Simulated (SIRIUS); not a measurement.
Crystal: TePt.

```
Te Pt
1.0
     0.00000    2.87303    2.87303
     2.87303    0.00000    2.87303
     2.87303    2.87303    0.00000
Te Pt
1 1
Cartesian
  4.3095 4.3095 4.3095
  0.0000 0.0000 0.0000
```

The cell was built by a generator and needn't be a form met in nature.

Base run:

| Quantity | Value |
| --- | --- |
| Program | SIRIUS 7.10.0 |
| Functional | revPBE |
| Potentials or basis | PseudoDojo 0.4.1 PBE standard (scalar relativistic) |
| Cutoff | 1152 eV |
| Density cutoff | 4606 eV |
| k mesh | 7 × 7 × 7 |
| Occupations | fermi-dirac, width 0.05 eV |
| Spin | no spin polarisation |

Its results: band gap on the k mesh none (metal or under the smearing width); pressure 20.9 GPa.

Question: The run is repeated on the same cell with these changes: functional from revPBE to BLYP; libxc names from ["XC_GGA_X_PBE_R", "XC_GGA_C_PBE"] to ["XC_GGA_X_B88", "XC_GGA_C_LYP"]. What comes out?

Answer: Band gap on the k mesh none (metal or under the smearing width); pressure 25.9 GPa.

Caveats: the potentials were made for another functional, which shifts forces and pressure.

Wall time of the runs with 2 atoms in the input: revPBE single point, 43 s; BLYP single point, 43 s. They ran on one thread of Arm Neoverse V2. Each time covers all that its run computed. The hosts were shared with other jobs.
